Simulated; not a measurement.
A run of the program:

The input input.yaml:

```yaml
crystal:
  lattice:
    - [-1.49075519, -0.86068791, 10.8240204]
    - [1.49075519, -0.86068791, 10.8240204]
    - [0.0, 1.72137582, 10.8240204]
  atoms:
    - { symbol: Na, position: [0.25, 0.25, 0.25] }
    - { symbol: Na, position: [0.75, 0.75, 0.75] }
    - { symbol: Ni, position: [0.0, 0.0, 0.0], spin: 1.0 }
    - { symbol: Ni, position: [0.5, 0.5, 0.5], spin: -1.0 }
    - { symbol: O, position: [0.13335, 0.13335, 0.13335] }
    - { symbol: O, position: [0.63335, 0.63335, 0.63335] }
    - { symbol: O, position: [0.36665, 0.36665, 0.36665] }
    - { symbol: O, position: [0.86665, 0.86665, 0.86665] }
hamiltonian:
  xc: lda
  pseudopotentials: { kind: paw }
  hubbard: { sites: [{ species: Ni, l: d, u_eff: 4.0 }] }
magnetization:
  spin_polarized: true
kpoints:
  mp_grid: { grid: [7, 7, 7] }
scf:
  occupations: { method: gaussian, width: 0.05 }
output:
  forces: true
  stress: true
  eigenvalues: true
```

Potentials or basis: built-in PAW.

Launch:

```console
$ dft run input.yaml --threads 4 --pin off --max-ram 11264MiB --backend cpu --events-out ev --progress --plain --runs-dir out
```

Hardware: 4 threads of AMD EPYC 9R45 96-Core Processor (Zen 5), with other jobs on the host.

How long does it take, and how much memory?

It took 26 s on 4 threads of AMD EPYC 9R45 96-Core Processor (Zen 5), with other jobs on the host, peak memory 2.5 GiB. Counts: scf iterations 31, plane waves 1573, k points 44, bands 48.
